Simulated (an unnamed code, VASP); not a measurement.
# HCl in VASP and in the unnamed code

The input POSCAR:

```
HCl
1.0
    0.0000000000      2.7731510000      2.7731510000
    2.7731510000      0.0000000000      2.7731510000
    2.7731510000      2.7731510000      0.0000000000
H Cl
1 1
Direct
    0.0000000000      0.0000000000      0.0000000000
    0.5000000000      0.5000000000      0.5000000000
```

File INCAR.step1:

```
SYSTEM = HCl
PREC     = Accurate       ! precision mode
ENCUT    = 520            ! plane-wave cutoff, eV
ISMEAR   = 0              ! smearing method
SIGMA    = 0.1578         ! smearing width, eV
LREAL    = .FALSE.        ! projectors in reciprocal space
LASPH    = .TRUE.         ! aspherical terms in the spheres
NELM     = 80             ! most SCF steps
NBANDS   = 11             ! bands
GGA      = PE             ! functional
ALGO     = Normal         ! electronic algorithm
EDIFF    = 1E-4           ! SCF threshold, eV
LWAVE    = .TRUE.         ! write WAVECAR
LCHARG   = .FALSE.        ! write CHGCAR
```

The input INCAR.step2:

```
SYSTEM = HCl
PREC     = Accurate       ! precision mode
ENCUT    = 520            ! plane-wave cutoff, eV
EDIFF    = 1E-6           ! SCF threshold, eV
ISMEAR   = 0              ! smearing method
SIGMA    = 0.1578         ! smearing width, eV
LREAL    = .FALSE.        ! projectors in reciprocal space
LASPH    = .TRUE.         ! aspherical terms in the spheres
NELM     = 80             ! most SCF steps
ALGO     = Normal         ! electronic algorithm
ISIF     = 2              ! what is computed and relaxed
LWAVE    = .FALSE.        ! write WAVECAR
LCHARG   = .TRUE.         ! write CHGCAR
METAGGA  = R2SCAN         ! meta-GGA
LMIXTAU  = .TRUE.       
LELF     = .TRUE.         ! ELF
LVHAR    = .TRUE.       
NBANDS   = 11             ! bands
ISTART   = 1
```

The input KPOINTS:

```
Automatic mesh
0
G
  6 6 6
  0 0 0
```

Input for the unnamed code:

```yaml
crystal:
  lattice:
    - [0.0, 2.773151, 2.773151]
    - [2.773151, 0.0, 2.773151]
    - [2.773151, 2.773151, 0.0]
  atoms:
    - { symbol: H, position: [0.0, 0.0, 0.0] }
    - { symbol: Cl, position: [0.5, 0.5, 0.5] }
  symmetry: { tolerance: 0.0003 }
kpoints:
  mp_grid: { grid: [6, 6, 6], shift: [0, 0, 0] }
magnetization:
  spin_polarized: false
scf:
  occupations: { method: gaussian, width: 0.1578 }
hamiltonian:
  pseudopotentials: { kind: paw }
  xc: r2scan
basis:
  ecutwfc: 500
output:
  forces: true
  stress: true
  eigenvalues: true
```

The cell was built by a generator and needn't be a form met in nature.

Alike in both runs: task single point; functional r2SCAN; k mesh 6 × 6 × 6; occupations gaussian, width 0.1578 eV; no spin polarisation.

|  | VASP | unnamed code |
| --- | --- | --- |
| version | VASP 6.6.1 | unnamed code |
| potentials or method | VASP PAW PBE potentials, release 64 (H, Cl) | PAW plane waves |
| plane-wave cutoff (eV) | 520 | 500 |
| valence electrons in the cell | 8 | 8 |

|  | VASP | unnamed code | unnamed code less VASP |
| --- | --- | --- | --- |
| gap on the k mesh at the Fermi level (eV) | none | none | - |
| pressure (GPa) | -9.8 | -9.8 | +0.07 |

A gap of «none» marks a metal or a gap that the smearing closes. With one functional, cell and mesh, what is left measures potentials, basis and numerics.

Caveats: the PAW data sets were made with another functional, which shifts forces and pressure a little (VASP).

How long it took:

- unnamed code: 3.2 s of wall time on 1 thread of an Intel Xeon Platinum 8259CL (Skylake/Cascade Lake), started by `dft run input.yaml --threads 1 --pin off --max-ram 2560MiB --backend cpu --events-out ev --progress --plain --runs-dir out`.

Each time is that of a single run on a shared host, so it is rough. A time includes anything else that the run computed. The unnamed code was a development build.
